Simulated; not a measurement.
Choice of functional: Ge

```yaml
crystal:
  lattice:
    - [2.71207, 0.00000, 0.00000]
    - [0.00000, 2.71207, 0.00000]
    - [0.00000, 0.00000, 2.71207]
  atoms:
    - { symbol: Ge, position: [0.00000, 0.00000, 0.00000] }
```

Conventional cell: a = 2.712 Å, b = 2.712 Å, c = 2.712 Å, α = 90.00°, β = 90.00°, γ = 90.00°. Around Ge (atom 1) lie 6 Ge at 2.71 Å.

The structure comes from a relaxation in the same program, started in the sc type, and has space group Pm-3m. Whether it is a known phase or the ground state wasn't checked.

One fixed cell is solved with several functionals by all-electron LAPW, scalar-relativistically. A positive pressure means that the functional wants a larger cell.

Settings: a Γ-centred 13×13×13 k mesh, Fermi–Dirac smearing of 0.05 eV, basis error target 0.25 meV/atom, no spin polarisation.

(1) Order the settings by the pressure that they give at this fixed cell, lowest first.
A. LDA
B. r²SCAN
C. PBEsol
D. PBE

## Answers

(1) A (-5.11 GPa), C (-3.39 GPa), B (-2.55 GPa), D (0.03 GPa).

Timing: 4 timed runs behind this needed 7.2 to 9.5 s of wall time each, on one thread (processor not recorded). Launch command of the longest: `dft run input.yaml --threads 1 --pin off --max-ram 2048MiB --backend cpu --events-out ev --progress --plain --runs-dir out`. The program was a development build.
